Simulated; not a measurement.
**LaCo2B2 (ThCr2Si2 type): how the settings move a single-point run**

How sensitive is a single-point run of LaCo2B2 (ThCr2Si2 type) to its settings? A reference run comes first, then two runs with altered input.

Program: an electronic-structure code. Level of theory: reference: DFT r2SCAN, scalar-relativistic, plane waves, PAW. These are calculated values, not measurements.

3 further runs of the same task are left out: 3 that didn't finish.

## (1) The starting structure

Symmetry: I4/mmm, No. 139, tetragonal system. The conventional cell has a = 3.581 Å, b = 3.581 Å, c = 10.289 Å, α = 90.00°, β = 90.00°, γ = 90.00°. La (site symmetry 4/mmm) has 10 B at 3.07 to 3.40 Å and 8 Co at 3.13 Å as nearest neighbours. Around Co (site symmetry -4m2) lie 4 B at 1.97 Å. B (site symmetry 4mm) is surrounded by 4 Co at 1.97 Å.

As a file:

```cif
data_structure
_symmetry_space_group_name_H-M 'I4/mmm'
_symmetry_Int_Tables_number 139
_cell_length_a 3.5810
_cell_length_b 3.5810
_cell_length_c 10.2889
_cell_angle_alpha 90.000
_cell_angle_beta 90.000
_cell_angle_gamma 90.000
_cell_volume 131.94
loop_
_atom_site_label
_atom_site_type_symbol
_atom_site_symmetry_multiplicity
_atom_site_Wyckoff_symbol
_atom_site_fract_x
_atom_site_fract_y
_atom_site_fract_z
_atom_site_occupancy
La1 La 2 a 0.00000 0.00000 0.00000 1
Co1 Co 4 d 0.00000 0.50000 0.25000 1
B1 B 4 e 0.00000 0.00000 0.33065 1
```

## (2) Baseline

Contents of input.yaml:

```yaml
crystal:
  lattice:
    - [-1.7905046041, 1.7905046041, 5.1444316619]
    - [1.7905046041, -1.7905046041, 5.1444316619]
    - [1.7905046041, 1.7905046041, -5.1444316619]
  atoms:
    - { symbol: La, position: [0.0, 0.0, 0.0] }
    - { symbol: Co, position: [0.75, 0.25, 0.5], spin: 0.05 }
    - { symbol: Co, position: [0.25, 0.75, 0.5], spin: 0.05 }
    - { symbol: B, position: [0.3306451425, 0.3306451425, 0.0] }
    - { symbol: B, position: [0.6693548575, 0.6693548575, 0.0] }
basis:
  ecutwfc: 500
  ecutrho_ratio: 4
kpoints:
  mp_grid: { grid: [12, 12, 12] }
  band_path:
    path:
      - [[0.0, 0.0, 0.0], [0.0, 0.0, 0.5], [0.25, 0.25, 0.25], [0.0, 0.5, 0.0], [0.0, 0.0, 0.0], [0.5, 0.5, -0.5], [0.2802842, 0.7197158, -0.2802842]]
      - [[-0.2802842, 0.2802842, 0.2802842], [0.0, 0.0, 0.0]]
      - [[0.0, 0.0, 0.5], [-0.0605684, 0.0605684, 0.5]]
      - [[0.5, 0.5, -0.0605684], [0.5, 0.5, -0.5]]
    npoints: 14
hamiltonian:
  xc: r2scan
scf:
  occupations: { method: gaussian, width: 0.05 }
  n_extra_bands: 20
output:
  forces: true
  stress: true
  eigenvalues: true
  populations: true
  hubbard: { sites: [{ species: La, l: f }] }
  dos: { projected: true, de: 0.02, nscf_kmesh: { grid: [18, 18, 18] } }
  bader: true
  write_density: true
  write_potential: true
  elf: true
  volumetric_format: npy
magnetization:
  spin_polarized: true
checkpoint:
  read: start.run
  write: ck
  compress: false
  write_wavefunctions: false
  write_every: 100000
```

The run is started by

```console
> dft run input.yaml --threads 4 --pin off --max-ram 8192MiB --backend cpu --events-out ev --progress --plain --runs-dir out
```

The main lines of its log:

```text
[...]
Basis set: ecut = 500 eV, 1679 PW (Γ), FFT grids on a1+a3, a2+a3, a3, exchange–correlation on 108×108×180 points (64 copies of the dense FFT grid, shifted against one another)
[...]
Magnetic group: BNS 139.531 (UNI 1191), of the structure as read, at distance tolerance 4.0e-5 Å
k-points: 163 of 1728
[...]
SCF iter   1: F=—  HF=-16843.084860 eV  |F-HF|=—  |Δ(HF+E_count)|=         —  Δρ=6.86e-7 (↑6.86e-7 ↓6.85e-7)  dr2=8.31e-10  dr2_τ=1.13e-11  dr2_m=3.80e-15  M=0.000 μB ∫|m|=0.000 μB  β_m=0.30  ethr=4.82e-8  ⟨swp⟩=4.0  Hψ=99996  notcnv=0
[...]
preconditioner: auto → Kerker (q_TF=auto, 2.614 Å⁻¹)  [metal: Δε(μ)=0.007 eV  Ē_g=10.958 eV  σ=0.050 eV  W_gap=0.08  n_scr=24 (ndim 8)  ℏωp=26.3 eV  f_vac=0.000  D(μ)=2.30/eV (n_scr^D=16)]
[...]
SCF iter   2: F=-16843.084860 eV  HF=-16843.084860 eV  |F-HF|=2.39e-9  |Δ(HF+E_count)|=   4.52e-8  Δρ=1.30e-6 (↑1.30e-6 ↓1.30e-6)  dr2=2.97e-9  dr2_τ=1.58e-11  dr2_m=2.54e-15  M=0.000 μB ∫|m|=0.000 μB  ethr=1.63e-12  ⟨swp⟩=9.8  Hψ=82203  notcnv=0
[...]
SCF converged after 2 iterations
Magnetization: 0.0000 μB (25.5000 up, 25.5000 down)
[...]
Free energy (F): -16843.084860 eV
[...]
E sigma→0 (E₀):  -16843.083420 eV
[...]
Fermi energy:    14.419635 eV
[...]
  P = ⅓ Tr σ = -0.0913 GPa (-0.913 kbar)
[...]
```

Wall time 57 s (4 threads of Intel Xeon Platinum 8488C (Sapphire Rapids), shared host); peak memory 1.8 GiB.

## (3) Changing settings: mp_grid.grid [4, 4, 4], mixing.algorithm msr1, mixing.beta 0.05, mixing.ndim 2

Contents of input.yaml:

```yaml
crystal:
  lattice:
    - [-1.7905046041, 1.7905046041, 5.1444316619]
    - [1.7905046041, -1.7905046041, 5.1444316619]
    - [1.7905046041, 1.7905046041, -5.1444316619]
  atoms:
    - { symbol: La, position: [0.0, 0.0, 0.0] }
    - { symbol: Co, position: [0.75, 0.25, 0.5], spin: 1.5 }
    - { symbol: Co, position: [0.25, 0.75, 0.5], spin: 1.5 }
    - { symbol: B, position: [0.3306451425, 0.3306451425, 0.0] }
    - { symbol: B, position: [0.6693548575, 0.6693548575, 0.0] }
basis:
  ecutwfc: 500
  ecutrho_ratio: 4
kpoints:
  mp_grid: { grid: [4, 4, 4] }
hamiltonian:
  xc: r2scan
scf:
  occupations: { method: gaussian, width: 0.05 }
  mixing: { algorithm: msr1, beta: 0.05, ndim: 2 }
output:
  forces: true
  stress: true
  write_density: true
  write_potential: true
  elf: true
  volumetric_format: npy
magnetization:
  spin_polarized: true
```

The run is started by

```console
> dft run input.yaml --threads 4 --pin off --max-ram 8192MiB --backend cpu --events-out ev --progress --plain --runs-dir out
```

The log of the run, cut to the lines that bear on the results:

```text
Warning: RAYON_NUM_THREADS=4 ignored (pool sized by the plan → 4); use --threads N
[...]
Pseudopotentials: kind: paw
Pseudopotential: La, paw, valence charge 11, recommended cutoff 500 eV (meta_gga), La.paw
Pseudopotential: Co, paw, valence charge 17, recommended cutoff 500 eV (meta_gga), Co.paw
Pseudopotential: B, paw, valence charge 3, recommended cutoff 500 eV (meta_gga), B.paw
Functional definition: r2SCAN
[...]
Crystal: 5 atoms, lattice volume = 65.970 Å³
Basis set: ecut = 500 eV, 1679 PW (Γ), exchange–correlation on 180×180×180 points (64 copies of the dense FFT grid, shifted against one another)
Bands: 33, of which v1, the nominal top of the filled ones, is band 26 counted from 1 (25 counted from 0)
Symmetry: 16 space group operations
Space group: I4/mmm (ITA 139), of the structure as read, at distance tolerance 4.0e-5 Å
Magnetic group: BNS 139.531 (UNI 1191), of the structure as read, at distance tolerance 4.0e-5 Å
k-points: 13 of 64
[...]
Starting moments: Σ|m| = 3 μB on 2 of 5 sites
[...]
SCF iter   1: F=—  HF=-16848.100155 eV  |F-HF|=—  |Δ(HF+E_count)|=         —  Δρ=1.44e-1 (↑1.44e-1 ↓1.22e-1)  dr2=3.43e1  dr2_τ=1.90e-1  dr2_m=1.71e-1  M=2.155 μB ∫|m|=2.727 μB  β_m=0.05  ethr=3.10e-3  ⟨swp⟩=5.2  Hψ=3161  notcnv=0
[...]
spin=Collinear: Kerker preconditioning applied to the charge; magnetization (m = ρ↑ − ρ↓) channel mixes plain (no charge-response kernel on spin).
[...]
SCF iter  23: F=-16843.087770 eV  HF=-16843.087770 eV  |F-HF|=6.91e-11  |Δ(HF+E_count)|=  5.82e-10  Δρ=2.63e-7 (↑2.63e-7 ↓1.78e-7)  dr2=9.46e-11  dr2_τ=6.82e-12  dr2_m=1.33e-11  M=0.000 μB ∫|m|=0.000 μB  ethr=1.40e-11  ⟨swp⟩=5.0  Hψ=4650  notcnv=0
[...]
WARN: the starting moments were not kept: the SCF closed with an absolute magnetisation of 7.7e-6 μB, where they sum to 3 μB in size (2 sites). That is at most 0.1 of that sum. Measured as dr2_m measures the in/out step, that magnetisation stands 2.0e-11 eV from none, at or under the [...]
SCF converged after 23 iterations
Magnetization: 0.0000 μB (25.5000 up, 25.5000 down)
Absolute magnetization: 0.0000 μB (∫|ρ↑−ρ↓|, with the PAW one-centre terms)
Spin contamination: 0.0000 ħ² per cell (⟨S²⟩ above its minimum at these occupations)
Per-site moments (μB) at R_I (Å): [(-3.8354614994429554e-7, 1.2679267441664883), (1.6670579505690795e-6, 0.8140357577529338), (1.6670579505342326e-6, 0.8140357577529338), (-2.7891480195274266e-7, 0.8140357577529338), (-2.789148018264743e-7, 0.8140357577529339)]
Free energy (F): -16843.087770 eV
[...]
E sigma→0 (E₀):  -16843.087073 eV
Entropy (-TS):   -0.001394 eV (-0.279 meV/atom)
Fermi energy:    14.424608 eV
[...]
--- Forces (eV/Å), atoms counted from 1 ---
  atom   1  La     0.00000000     0.00000000     0.00000000
  atom   2  Co     0.00000000     0.00000000     0.00000000
  atom   3  Co     0.00000000     0.00000000     0.00000000
  atom   4  B      0.00000000     0.00000000     0.04353111
  atom   5  B      0.00000000     0.00000000    -0.04353111
[...]
--- Stress (GPa, compression-positive) ---
       -0.237377       0.000000      -0.000000
        0.000000      -0.237377      -0.000000
        0.000000       0.000000       0.332294
  P = ⅓ Tr σ = -0.0475 GPa (-0.475 kbar)
--- Band table (eV; the first three rows and the last of 26) ---
[...]
```

Wall time 7 s (4 threads of Intel Xeon Platinum 8488C (Sapphire Rapids), shared host); peak memory 0.91 GiB.

Changing the k-point mesh and mixing moves the energy by -0.6 meV/atom, and the largest force goes from 0.00 to 0.04 eV/Å. The energy is not variational in the mesh, so the sign tells nothing.

## (4) Variant: chi_scale 0.3

Contents of input.yaml:

```yaml
crystal:
  lattice:
    - [-1.7905046041, 1.7905046041, 5.1444316619]
    - [1.7905046041, -1.7905046041, 5.1444316619]
    - [1.7905046041, 1.7905046041, -5.1444316619]
  atoms:
    - { symbol: La, position: [0.0, 0.0, 0.0] }
    - { symbol: Co, position: [0.75, 0.25, 0.5], spin: 1.5 }
    - { symbol: Co, position: [0.25, 0.75, 0.5], spin: 1.5 }
    - { symbol: B, position: [0.3306451425, 0.3306451425, 0.0] }
    - { symbol: B, position: [0.6693548575, 0.6693548575, 0.0] }
basis:
  ecutwfc: 500
  ecutrho_ratio: 4
kpoints:
  mp_grid: { grid: [12, 12, 12] }
hamiltonian:
  xc: r2scan
scf:
  occupations: { method: gaussian, width: 0.05 }
  initial_density: { chi_scale: 0.3 }
output:
  forces: true
  stress: true
magnetization:
  spin_polarized: true
```

The run is started by

```console
> dft run input.yaml --threads 4 --pin off --max-ram 8192MiB --backend cpu --events-out ev --progress --plain --runs-dir out
```

The log of the run, cut to the lines that bear on the results:

```text
Warning: RAYON_NUM_THREADS=4 ignored (pool sized by the plan → 4); use --threads N
[...]
[... 5 set-up lines as earlier in the session ...]
[...]
Crystal: 5 atoms, lattice volume = 65.970 Å³
Basis set: ecut = 500 eV, 1679 PW (Γ), FFT grids on a1+a3, a2+a3, a3, exchange–correlation on 108×108×180 points (64 copies of the dense FFT grid, shifted against one another)
Bands: 33, of which v1, the nominal top of the filled ones, is band 26 counted from 1 (25 counted from 0)
[... 2 set-up lines as earlier in the session ...]
Magnetic group: BNS 139.531 (UNI 1191), of the structure as read, at distance tolerance 4.0e-5 Å
k-points: 163 of 1728
[...]
Starting moments: Σ|m| = 3 μB on 2 of 5 sites
[...]
WARN: the starting moments were not kept: the SCF closed with an absolute magnetisation of 4.6e-5 μB, where they sum to 3 μB in size (2 sites). That is at most 0.1 of that sum. Measured as dr2_m measures the in/out step, that magnetisation stands 1.4e-9 eV from none, at or under the [...]
SCF converged after 25 iterations
Magnetization: -0.0000 μB (25.5000 up, 25.5000 down)
Absolute magnetization: 0.0000 μB (∫|ρ↑−ρ↓|, with the PAW one-centre terms)
Spin contamination: 0.0000 ħ² per cell (⟨S²⟩ above its minimum at these occupations)
Per-site moments (μB) at R_I (Å): [(1.1647329851840685e-6, 1.2679267441664883), (-1.5146570275824539e-5, 0.8140357577529338), (-1.5146570275865676e-5, 0.8140357577529338), (1.4266346800080551e-6, 0.8140357577529338), (1.4266346798880958e-6, 0.8140357577529339)]
Free energy (F): -16843.084860 eV
[...]
E sigma→0 (E₀):  -16843.083420 eV
Entropy (-TS):   -0.002880 eV (-0.576 meV/atom)
Fermi energy:    14.419632 eV
[...]
--- Forces (eV/Å), atoms counted from 1 ---
  atom   1  La     0.00000000     0.00000000     0.00000000
  atom   2  Co     0.00000000    -0.00000000     0.00000000
  atom   3  Co     0.00000000     0.00000000     0.00000000
  atom   4  B      0.00000000     0.00000000     0.00122681
  atom   5  B      0.00000000     0.00000000    -0.00122681
[...]
--- Stress (GPa, compression-positive) ---
       -0.096905       0.000000       0.000000
        0.000000      -0.096905      -0.000000
        0.000000      -0.000000      -0.079703
  P = ⅓ Tr σ = -0.0912 GPa (-0.912 kbar)
```

Wall time 36 s (4 threads of Intel Xeon Platinum 8488C (Sapphire Rapids), shared host); peak memory 1.1 GiB.

Same state: the changed start leaves the energy within 0.5 meV/atom.

## (5) All runs together

```tsv
run	ending	energy change	pressure (GPa)	gap (eV)	force (eV/Å)	cycles	time
reference	converged	0	-0.1	0.00	0.00	-	57 s
1: mp_grid.grid [4, 4, 4], mixing.algorithm msr1, mixing.beta 0.05, mixing.ndim 2	converged	-0.6 meV/atom	0.0	0.00	0.04	23	7 s
2: chi_scale 0.3	converged	0.0 meV/atom	-0.1	0.00	0.00	25	36 s
```

Times don't compare one to one where runs were asked for different outputs or read a saved state (see the inputs); cycles may leave out searches for a lower state.

Residual by cycle in the longest SCF loop of each run; runs are numbered as in the table. The quantity is the density residual dr2, in eV.

```tsv
cycle	reference	run 1	run 2
1	8.3e-10	34.3	470
3	-	0.576	2.97
5	-	0.896	1.58
8	-	0.438	0.969
10	-	0.147	0.0515
12	-	0.0365	0.0117
14	-	5.1e-5	1.2e-4
16	-	3.2e-5	1.1e-4
18	-	1.6e-5	4.6e-7
21	-	1.7e-8	9.7e-9
23	-	9.5e-11	1.8e-9
25	-	-	1.0e-9
```

What this shows: Of the converged runs whose energies compare with the reference's, «mp_grid.grid [4, 4, 4], mixing.algorithm msr1, mixing.beta 0.05, mixing.ndim 2» moves the energy most (-0.6 meV/atom) and «chi_scale 0.3» least (0.0 meV/atom).
